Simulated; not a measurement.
Consider the redistribution: `[BH2][Zn][CH2]C` + `CC[NH][AlH2]` → `B[NH][AlH2]` + diethylzinc.

Computed with an electronic-structure code on PBE0-D4/def2-TZVP structures; ΔE is electronic, products minus reactants. CBS: MP2 limit from def2 TZ/QZ plus the TZ coupled-cluster correction, frozen cores. DFT in def2-TZVPP. B3LYP here is the variant with VWN-RPA as its local correlation; programs differ in this. Scalar relativity is left out up to krypton. Each species was taken in one conformer, which may not be the lowest.

`[BH2][Zn][CH2]C`:

```xyz
11

B    -2.470   -1.688    0.497
Zn   -0.664   -0.661    0.455
C     1.042    0.314    0.414
C     1.257    1.211   -0.806
H    -3.535   -1.137    0.452
H    -2.536   -2.885    0.570
H     1.110    0.912    1.331
H     1.854   -0.419    0.486
H     1.236    0.642   -1.740
H     0.485    1.981   -0.888
H     2.221    1.730   -0.772
```

`CC[NH][AlH2]`:

Z-matrix (Å, degrees):
```
C
C 1 1.519
H 1 1.093 2 111.1
H 1 1.093 2 110.7 3 -120.6
H 1 1.094 2 110.8 3 119.8
N 2 1.449 1 113.2 3 -179.6
H 2 1.099 1 109.2 3 -55.9
H 2 1.095 1 109.4 3 59.7
Al 6 1.768 2 128.5 1 -117.0
H 6 1.011 2 111.7 1 61.4
H 9 1.584 6 117.4 2 -0.8
H 9 1.584 6 117.7 2 179.3
```

`B[NH][AlH2]`:

```xyz
8

B     0.619   -0.681   -1.062
N     0.295    0.448   -0.293
Al   -0.751    0.416    1.175
H     1.322   -0.585   -2.030
H     0.178   -1.748   -0.730
H     0.688    1.325   -0.610
H    -1.344   -0.969    1.639
H    -1.007    1.795    1.909
```

`C[CH2][Zn][CH2]C`:

```xyz
15

C     2.590    0.046    0.736
C     1.787    1.083   -0.050
Zn   -0.094    0.633   -0.357
C    -1.974    0.181   -0.663
C    -2.424   -1.168   -0.103
H     2.609   -0.924    0.232
H     3.632    0.353    0.876
H     2.173   -0.123    1.733
H     2.255    1.255   -1.027
H     1.822    2.050    0.464
H    -2.156    0.217   -1.744
H    -2.586    0.985   -0.238
H    -2.292   -1.225    0.981
H    -3.483   -1.364   -0.305
H    -1.859   -1.999   -0.535
```

Question: Is it downhill or uphill in electronic energy at CCSD(T)/CBS, and by how much? (An estimate is asked.)

Answer: The calculation gave: Downhill: ΔE = -2.05 eV.

Question: What do these levels give: r2SCAN-D4, PBE0-D4, ωB97M-V, B2PLYP, PBE0, B3LYP, HF/def2-TZVPP, CCSD/def2-TZVPP, MP2/def2-QZVPP, SCS-MP2/def2-QZVPP, HF/CBS(def2), CCSD/CBS(def2)? (An estimate is asked.)

Answer: The calculation gave: r2SCAN-D4 -2.07, PBE0-D4 -2.02, ωB97M-V -2.05, B2PLYP -2.08, PBE0 -2.02, B3LYP -2.04, HF/def2-TZVPP -1.94, CCSD/def2-TZVPP -2.02, MP2/def2-QZVPP -2.17, SCS-MP2/def2-QZVPP -2.09, HF/CBS(def2) -1.94, CCSD/CBS(def2) -2.02 eV.

Largest T1 diagnostic among the species: 0.013.

In def2-TZVPP, CCSD(T) changes the Hartree–Fock value by −0.11 eV (the triples alone add −0.03 eV) and MP2 by −0.23 eV.

Wall-clock times of runs on species here (8 to 15 atoms): PBE0-D4/def2-TZVPP single point (4 runs), 1.6 to 4.5 s each on 2 to 4 threads, plus one NVIDIA H100 GPU for one of the runs; r2SCAN-D4/def2-TZVPP single point (4 runs), 2.9 to 8 s each on 2 to 4 threads, plus one NVIDIA H100 GPU for one of the runs; wB97M-V/def2-TZVPP single point (4 runs), 6.5 to 19 s each on 2 to 4 threads, plus one NVIDIA H100 GPU for one of the runs; MP2/def2-QZVPP single point (2 runs), 8.5 to 47 s each on 2 threads; PBE0-D4/def2-TZVP vibrational analysis (3 runs), 48 s to 3.7 min each on 2 threads, plus one NVIDIA H100 GPU for one of the runs; CCSD(T)/def2-TZVPP single point (2 runs), 15 s to 10 min each on 2 threads. They ran on various AMD EPYC and Arm Neoverse processors. The hosts and some GPUs were shared with other jobs. The program was a development build.
